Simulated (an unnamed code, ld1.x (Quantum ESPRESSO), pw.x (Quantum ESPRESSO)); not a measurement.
Equation-of-state test of one TM potential (Zr (Z = 40))

* Element: zirconium
* Generator: ld1.x (Quantum ESPRESSO) 7.5
* Type: norm-conserving Troullier–Martins (Kleinman–Bylander form)
* Functional: PBEsol
* Relativity: scalar-relativistic
* Frozen core: [Kr]
* Valence charge: 4
* Reference configuration: 4d2 5s1.75 5p0.25
* Partial waves: 5p (bound): rc 3.60 bohr; 4d (bound): rc 2.45 bohr; 5s (bound): rc 2.40 bohr
* Local potential: the s channel
* Core correction: none

Atomic tests: cutoffs needed: 25 Ry and 35 Ry (the cutoffs (Ry, on a coarse ladder) from which the occupation-weighted sum of valence levels, in a spherical-Bessel basis at the reference potential, stays within 10 and 1 mRy of its value at 400 Ry); ghost test: no extra level below or beside the all-electron valence levels (p, d, s, f tested) (spherical-Bessel basis up to 400 Ry, 20 bohr box); largest excitation error: +95 meV (all-electron minus pseudo) for 4d1 5s2 5p0, out of 7 test configurations.

Crystal test: bcc Zr in pw.x 7.5, no spin, 13³ k-points, Fermi–Dirac smearing 0.01 Ry, cutoffs 45/180 Ry. The reference is all-electron LAPW (unnamed code) with the same functional, mesh and smearing; V0 and B0 come from Birch–Murnaghan fits to the pressures at five volumes. Errors are pseudo minus all-electron; Δ is the rms difference of the E(V) curves that follow from these fits, minima aligned, over ±6 % about the mean V0. Mesh and smearing are coarse, so the numbers serve the comparison and aren't converged zero-temperature values; the lattice is a test structure that the element need not adopt.

| V (Å³/atom) | P all-electron (GPa) | P pseudo (GPa) |
| --- | --- | --- |
| 21.067 | 4.13 | 9.11 |
| 21.622 | 1.50 | 6.19 |
| 22.176 | -0.86 | 3.56 |
| 22.730 | -2.98 | 1.19 |
| 23.285 | -4.88 | -0.94 |

All-electron: a0 = 3.529 Å (V0 = 21.97 Å³/atom), B0 = 92.2 GPa.

Pseudopotential: mean pressure error (GPa): +4.44; a0 (Å): 3.585; a0 error (%): +1.59; B0 error (%): -4.1; Δ (meV/atom): 21.0. The largest radius (3.60 bohr) exceeds half the bond length (2.90 bohr), so the spheres overlap, which is one possible source of error among others. This is a poor potential for the solid.

Question: At the middle volume, how do free energy and pressure move when the wave cutoff is lowered (ecutrho kept at four times it)?

Answer:

```csv
cutoff (Ry),shift of F (meV/atom),shift of P (GPa)
20,+507.7,-14.47
27,+25.7,-1.40
36,+2.9,-0.03
```

Input at the middle volume:

```
&control
  calculation='scf', prefix='x', pseudo_dir='./', outdir='./tmp', tstress=.true., disk_io='low'
/
&system
  ibrav=0, nat=1, ntyp=1, ecutwfc=45, ecutrho=180, nbnd=9,
  occupations='smearing', smearing='fd', degauss=0.01
/
&electrons
  conv_thr=1e-09, mixing_beta=0.4, electron_maxstep=70
/
ATOMIC_SPECIES
Zr 1.0 Zr.UPF
CELL_PARAMETERS angstrom
  -1.76986880 1.76986880 1.76986880
  1.76986880 -1.76986880 1.76986880
  1.76986880 1.76986880 -1.76986880
ATOMIC_POSITIONS crystal
Zr 0.0000 0.0000 0.0000
K_POINTS automatic
13 13 13 0 0 0
```

```bash
pw.x < Zr.scf.in > Zr.scf.out
```

Lines of the output:

```
Message from routine setup:
     using ibrav=0 with symmetry is DISCOURAGED, use correct ibrav instead
     lattice parameter (alat)  =       5.7930  a.u.
     unit-cell volume          =     149.6511 (a.u.)^3
     number of electrons       =         4.00
     number of Kohn-Sham states=            9
     kinetic-energy cutoff     =      45.0000  Ry
     charge density cutoff     =     180.0000  Ry
     scf convergence threshold =      1.0E-09
     Exchange-correlation= PBESOL
     number of k points=    84  Fermi-Dirac smearing, width (Ry)=  0.0100
     iteration #  1     ecut=    45.00 Ry     beta= 0.40
     total energy              =      -6.08904514 Ry
     estimated scf accuracy    <       0.00605548 Ry
     iteration #  2     ecut=    45.00 Ry     beta= 0.40
     total energy              =      -6.08872898 Ry
     estimated scf accuracy    <       0.00133461 Ry
     iteration #  3     ecut=    45.00 Ry     beta= 0.40
     total energy              =      -6.08889833 Ry
     estimated scf accuracy    <       0.00001148 Ry
     iteration #  4     ecut=    45.00 Ry     beta= 0.40
     total energy              =      -6.08890015 Ry
     estimated scf accuracy    <       0.00000389 Ry
     iteration #  5     ecut=    45.00 Ry     beta= 0.40
     total energy              =      -6.08890004 Ry
     estimated scf accuracy    <       0.00000056 Ry
     iteration #  6     ecut=    45.00 Ry     beta= 0.40
     total energy              =      -6.08890011 Ry
     estimated scf accuracy    <          8.1E-09 Ry
     iteration #  7     ecut=    45.00 Ry     beta= 0.40
     the Fermi energy is     8.3130 ev
!    total energy              =      -6.08890012 Ry
     estimated scf accuracy    <          3.1E-11 Ry
     smearing contrib. (-TS)   =      -0.00795645 Ry
     The total energy is F=E-TS. E is the sum of the following terms:
     one-electron contribution =       4.73619288 Ry
     hartree contribution      =       0.03116732 Ry
     xc contribution           =      -2.14348046 Ry
     ewald contribution        =      -8.70482341 Ry
     convergence has been achieved in   7 iterations
          total   stress  (Ry/bohr**3)                   (kbar)     P=       35.65
```

The run at the middle volume (84 k-points, 7 iterations) took about 5 s on one core of a shared host (Neoverse-V1, 32 threads, 247 GiB, load 24).
